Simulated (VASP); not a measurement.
# BN: convergence, infrared activities and static dielectric tensor

BN, F-43m (no. 216), 2 atoms in the cell. R2SCAN, infrared activities and static dielectric tensor; PAW potentials N, B (PBE set). VASP 6.6.1.

Wanted: optical frequencies within 3 cm⁻¹; high-frequency dielectric tensor within 1 %; static dielectric tensor within 3 %; Born charges within 0.03 e.

Geometry: relaxed with this functional.

POSCAR:
```
BN
1.0
    0.0000000000      1.8067662904      1.8067662904
    1.8067662904      0.0000000000      1.8067662904
    1.8067662904      1.8067662904      0.0000000000
N B
1 1
Direct
    0.2500000000      0.2500000000      0.2500000000
    0.0000000000      0.0000000000      0.0000000000
```

The series start from k mesh: 12x12x12; Plane-wave cutoff (eV): 520; SCF threshold (eV): 1e-8; Precision mode: Accurate; Method: finite fields and displacements; Projectors in real space: False. Each series keeps the choices made before it, and each single choice may use up half of a tolerance.

## k mesh

| k mesh | Optical frequencies, largest deviation (cm⁻¹) | High-frequency dielectric tensor | Static dielectric tensor | Born charges, largest deviation (e) | SCF iterations |
|---|---|---|---|---|---|
| 6x6x6 | 0.4 | 4.502 | 7.095 | 0.000 | 117 |
| 8x8x8 | 0.1 | 4.521 | 7.116 | 0.000 | 114 |
| 10x10x10 | 0.0 | 4.525 | 7.12 | 0.000 | 114 |
| 12x12x12 | 0.0 | 4.526 | 7.122 | 0.000 | 114 |
| 14x14x14 (reference) | 0.0 | 4.527 | 7.122 | 0.000 | 112 |

Chosen: 8x8x8, the loosest value from which every tighter one stays within half of the tolerance.

## Plane-wave cutoff (eV)

| Plane-wave cutoff (eV) | Optical frequencies, largest deviation (cm⁻¹) | High-frequency dielectric tensor | Static dielectric tensor | Born charges, largest deviation (e) |
|---|---|---|---|---|
| 320 | 14.8 | 4.54 | 7.055 | 0.003 |
| 400 | 3.5 | 4.528 | 7.103 | 0.000 |
| 460 | 1.7 | 4.522 | 7.108 | 0.000 |
| 520 | 0.0 | 4.521 | 7.116 | 0.001 |
| 600 | 0.3 | 4.52 | 7.113 | 0.001 |
| 720 (reference) | 0.0 | 4.52 | 7.114 | 0.000 |

Chosen: 520.

## SCF threshold (eV)

| SCF threshold (eV) | Optical frequencies, largest deviation (cm⁻¹) | High-frequency dielectric tensor | Static dielectric tensor | Born charges, largest deviation (e) | SCF iterations |
|---|---|---|---|---|---|
| 1e-5 | 2.6 | 3.056 | 3.406 | 1.285 | 53 |
| 1e-6 | 0.1 | 4.518 | 7.154 | 0.015 | 73 |
| 1e-7 | 0.0 | 4.526 | 7.146 | 0.010 | 94 |
| 1e-8 (reference) | 0.0 | 4.521 | 7.116 | 0.000 | 114 |

Chosen: 1e-7.

## Precision mode

| Precision mode | Optical frequencies, largest deviation (cm⁻¹) | High-frequency dielectric tensor | Static dielectric tensor | Born charges, largest deviation (e) | SCF iterations | Time (s) |
|---|---|---|---|---|---|---|
| Accurate | 0.0 | 4.526 | 7.146 | 0.000 | 94 | 168 |
| Normal | 0.1 | 4.526 | 7.138 | 0.003 | 97 | 56 |
| Single | 1.0 | 4.528 | 7.15 | 0.001 | 94 | 180 |

Chosen: Normal, the fastest of those that stay within half of the tolerance.

## Method

| Method | Optical frequencies, largest deviation (cm⁻¹) | High-frequency dielectric tensor | Static dielectric tensor | Born charges, largest deviation (e) | SCF iterations | Time (s) |
|---|---|---|---|---|---|---|
| finite fields and displacements | 0.0 | 4.526 | 7.138 | 0.000 | 97 | 56 |
| field 0.005 eV/A | 0.0 | 4.546 | 7.246 | 0.034 | 91 | 47 |
| IPEAD 2 | 0.0 | 4.503 | 7.117 | 0.000 | 97 | 37 |

Chosen: IPEAD 2.

## Projectors in real space

| Projectors in real space | Optical frequencies, largest deviation (cm⁻¹) | High-frequency dielectric tensor | Static dielectric tensor | Born charges, largest deviation (e) | SCF iterations | Time (s) |
|---|---|---|---|---|---|---|
| False | 0.0 | 4.503 | 7.117 | 0.000 | 97 | 37 |
| Auto | 1.7 | 4.503 | 7.124 | 0.000 | 97 | 42 |

Chosen: False; no other choice that stays within half of the tolerance saves 30 % of the time.

## All choices together

| Input | Optical frequencies, largest deviation (cm⁻¹) | High-frequency dielectric tensor | Static dielectric tensor | Born charges, largest deviation (e) | Time (s) |
|---|---|---|---|---|---|
| chosen settings | 0.1 | 4.503 | 7.117 | 0.008 | 37 |
| reference settings throughout | 0.0 | 4.526 | 7.12 | 0.000 | 1021 |

The tolerance is met.

Values of the reference run: Optical frequencies: 1040, 1040, 1040 cm⁻¹.

## The input

INCAR:
```
PREC = Normal
ENCUT = 520
EDIFF = 1E-7
ISMEAR = 0
SIGMA = 0.02
LREAL = F
LASPH = T
ALGO = Normal
NELM = 120
LWAVE = F
LCHARG = F
METAGGA = R2SCAN
LMIXTAU = T
IBRION = 6
NFREE = 2
POTIM = 0.015
NSW = 1
ISIF = 2
LCALCEPS = T
KPAR = 1
IPEAD = 2
```

KPOINTS:
```
Automatic mesh
0
Gamma
  8 8 8
  0 0 0
```

Commands:
```
cat potpaw_PBE.64/N/POTCAR potpaw_PBE.64/B/POTCAR > POTCAR
mpirun -np 2 vasp_std > vasp.out
```

Limits: the cell was relaxed beforehand at a higher cutoff and on a dense mesh; whether these settings would do for relaxing it wasn't tried.

The chosen input took VASP 6.6.1 37 s on 2 cores (Intel Xeon 6975P-C (Granite Rapids)), a shared host.

## An input that fails: wide smearing on an insulator

It runs to its end, but its output holds no ionic response, so neither infrared activities nor a static dielectric tensor.

Changes against the starting input:
```
- ISMEAR = 0
- SIGMA = 0.02
+ ISMEAR = -1
+ SIGMA = 1.0
```
